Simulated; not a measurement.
Theory: DFT PBE, scalar-relativistic, plane waves, PAW. Settings: cutoff 420 eV, Γ-centred meshes spaced at most about 0.3 Å⁻¹, and about 0.25 Å⁻¹ or finer for metals (2π included), Gaussian smearing. No spin polarisation.

Temperature and zero-point effects are left out.

Two relaxed structures of GeBr5:

A.

Space group P6/mmm (No. 191). a = 5.545 Å, b = 5.545 Å, c = 9.111 Å, α = 90.00°, β = 90.00°, γ = 120.00°
```
atom  site  symmetry       x       y       z
  Ge    1a     6/mmm  0.0000  0.0000  0.0000
  Br    3g       mmm  0.0000  0.5000  0.5000
  Br    2c      -6m2  0.3333  0.6667  0.0000
```

B.

Space group P-62m (No. 189). a = 9.667 Å, b = 9.667 Å, c = 3.158 Å, α = 90.00°, β = 90.00°, γ = 120.00°
```
atom  site  symmetry       x       y       z
  Ge    1a      -62m  0.0000  0.0000  0.0000
  Br    2c      -6..  0.6667  0.3333  0.0000
  Br    3g       m2m  0.2136  0.0000  0.5000
```

Question: Which would you expect to be lower, and how large is the difference?

Answer: B is lower, by 228 meV/atom. A has space group P6/mmm (No. 191), 40.4 Å³/atom and no gap on its mesh; B has space group P-62m (No. 189), 42.6 Å³/atom and no gap. Counting Br atoms around Ge (those within 1.25 times the shortest such distance or 1.15 times the sum of covalent radii; the shortest distance is added where it is long for a bond), A has Ge 6 from 3.2 Å and B has Ge 6. In A, around Ge lie 6 Br at 3.20 Å; around Br on a site of symmetry mmm lie 4 Br at 2.77 Å; Br on a site of symmetry -6m2 has 3 Ge at 3.20 Å and 3 Br at 3.20 Å. In B, around Ge lie 6 Br at 2.60 Å and 2 Ge at 3.16 Å; Br on a site of symmetry -6 has 2 Br at 3.16 Å; Br on a site of symmetry m2m has 2 Ge at 2.60 Å. Both come from invented guesses. Shaken at random and relaxed again, B came back.

Weakly bound directions are ill-defined at this level, which has no dispersion term (P6/mmm, P-62m), and this can change margins and order among such cells. In P6/mmm, P-62m an odd number of electrons in the primitive cell allows no gap without spin; a larger cell or a magnetic state could open one. Cells without such a test can be saddle points.
